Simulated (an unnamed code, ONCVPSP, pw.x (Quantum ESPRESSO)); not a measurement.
# Equation-of-state test of one ONCV potential (molybdenum (Mo))

| Item | Value |
| --- | --- |
| Element | molybdenum (Mo) |
| Generator | ONCVPSP 4.0.1.1 (patched build) |
| Type | optimised norm-conserving Vanderbilt (ONCV) |
| Functional | PBE |
| Relativity | scalar-relativistic |
| Frozen core | [Ar] 3d10 |
| Valence charge | 14 |
| Reference configuration | 4s2 4p6 4d5 5s1 |
| Partial waves | 4s+5s: rc 2.05 bohr, ncon 3, nbas 7, qcut 5 1/bohr, 2 projectors; 4p: rc 1.70 bohr, ncon 4, nbas 7, qcut 8.6 1/bohr, 1 projector; 4d: rc 2.10 bohr, ncon 4, nbas 8, qcut 6.9 1/bohr, 3 projectors, debl 2.4 Ha; f scattering state at 0.03 Ha: rc 2.15 bohr, ncon 4, nbas 9, qcut 5.2 1/bohr, 2 projectors, debl 2.2 Ha |
| Local potential | polynomial inside 1.70 bohr (lpopt 5, dvloc0 0 Ha) |
| Core correction | Teter function, fcfact 3, rcfact 1.3 |

Crystal test: bcc Mo in pw.x 7.5, no spin, 15³ k-points, Fermi–Dirac smearing 0.01 Ry, cutoffs 65/260 Ry. The reference is all-electron LAPW (unnamed code) with the same functional, mesh and smearing; V0 and B0 come from Birch–Murnaghan fits to the pressures at five volumes. Errors are pseudo minus all-electron; Δ is the rms difference of the E(V) curves that follow from these fits, minima aligned, over ±6 % about the mean V0. Mesh and smearing are coarse, so the numbers serve the comparison and aren't converged zero-temperature values; the lattice is a test structure that the element need not adopt.

| V (Å³/atom) | P all-electron (GPa) | P pseudo (GPa) |
| --- | --- | --- |
| 15.012 | 14.82 | 22.77 |
| 15.407 | 6.93 | 14.63 |
| 15.802 | -0.00 | 7.45 |
| 16.197 | -6.08 | 1.11 |
| 16.592 | -11.41 | -4.48 |

All-electron: a0 = 3.162 Å (V0 = 15.80 Å³/atom), B0 = 259.2 GPa.

Pseudopotential: mean pressure error (GPa): +7.44; a0 (Å): 3.193; a0 error (%): +0.98; B0 error (%): -7.7; Δ (meV/atom): 25.4. This is a poor potential for the solid.

**Question.** At the middle volume, how do free energy and pressure move when the wave cutoff is lowered (ecutrho kept at four times it)?

**Answer.**

| cutoff (Ry) | shift of F (meV/atom) | shift of P (GPa) |
| --- | --- | --- |
| 29 | +1031.9 | -26.38 |
| 39 | +260.9 | -10.03 |
| 52 | +24.1 | -1.74 |

Input at the middle volume:

```
&control
  calculation='scf', prefix='x', pseudo_dir='./', outdir='./tmp', tstress=.true., disk_io='low'
/
&system
  ibrav=0, nat=1, ntyp=1, ecutwfc=65, ecutrho=260, nbnd=15,
  occupations='smearing', smearing='fd', degauss=0.01
/
&electrons
  conv_thr=1e-09, mixing_beta=0.4, electron_maxstep=70
/
ATOMIC_SPECIES
Mo 1.0 Mo.UPF
CELL_PARAMETERS angstrom
  -1.58082582 1.58082582 1.58082582
  1.58082582 -1.58082582 1.58082582
  1.58082582 1.58082582 -1.58082582
ATOMIC_POSITIONS crystal
Mo 0.0000 0.0000 0.0000
K_POINTS automatic
15 15 15 0 0 0
```

```bash
pw.x < Mo.scf.in > Mo.scf.out
```

Lines of the output:

```
Message from routine setup:
     using ibrav=0 with symmetry is DISCOURAGED, use correct ibrav instead
     lattice parameter (alat)  =       5.1742  a.u.
     unit-cell volume          =     106.6372 (a.u.)^3
     number of electrons       =        14.00
     number of Kohn-Sham states=           15
     kinetic-energy cutoff     =      65.0000  Ry
     charge density cutoff     =     260.0000  Ry
     scf convergence threshold =      1.0E-09
     Exchange-correlation= PBE
     number of k points=   120  Fermi-Dirac smearing, width (Ry)=  0.0100
     iteration #  1     ecut=    65.00 Ry     beta= 0.40
     total energy              =    -141.68799303 Ry
     estimated scf accuracy    <       0.11736699 Ry
     iteration #  2     ecut=    65.00 Ry     beta= 0.40
     total energy              =    -141.69411594 Ry
     estimated scf accuracy    <       0.01150467 Ry
     iteration #  3     ecut=    65.00 Ry     beta= 0.40
     total energy              =    -141.69611437 Ry
     estimated scf accuracy    <       0.00077160 Ry
     iteration #  4     ecut=    65.00 Ry     beta= 0.40
     total energy              =    -141.69621798 Ry
     estimated scf accuracy    <       0.00007690 Ry
     iteration #  5     ecut=    65.00 Ry     beta= 0.40
     total energy              =    -141.69624219 Ry
     estimated scf accuracy    <       0.00000175 Ry
     iteration #  6     ecut=    65.00 Ry     beta= 0.40
     total energy              =    -141.69624359 Ry
     estimated scf accuracy    <       0.00000006 Ry
     iteration #  7     ecut=    65.00 Ry     beta= 0.40
     total energy              =    -141.69624359 Ry
     estimated scf accuracy    <       0.00000007 Ry
     iteration #  8     ecut=    65.00 Ry     beta= 0.40
     total energy              =    -141.69624361 Ry
     estimated scf accuracy    <          1.4E-09 Ry
     iteration #  9     ecut=    65.00 Ry     beta= 0.40
     the Fermi energy is    21.0467 ev
!    total energy              =    -141.69624361 Ry
     estimated scf accuracy    <          7.3E-11 Ry
     smearing contrib. (-TS)   =      -0.00346656 Ry
     The total energy is F=E-TS. E is the sum of the following terms:
     one-electron contribution =     -20.13993637 Ry
     hartree contribution      =      18.78081454 Ry
     xc contribution           =     -20.94773713 Ry
     ewald contribution        =    -119.38591809 Ry
     convergence has been achieved in   9 iterations
          total   stress  (Ry/bohr**3)                   (kbar)     P=       74.48
```

The run at the middle volume (120 k-points, 9 iterations) took about 53 s on one core of a shared host (Neoverse-N1, 64 threads, 124 GiB, load 57).
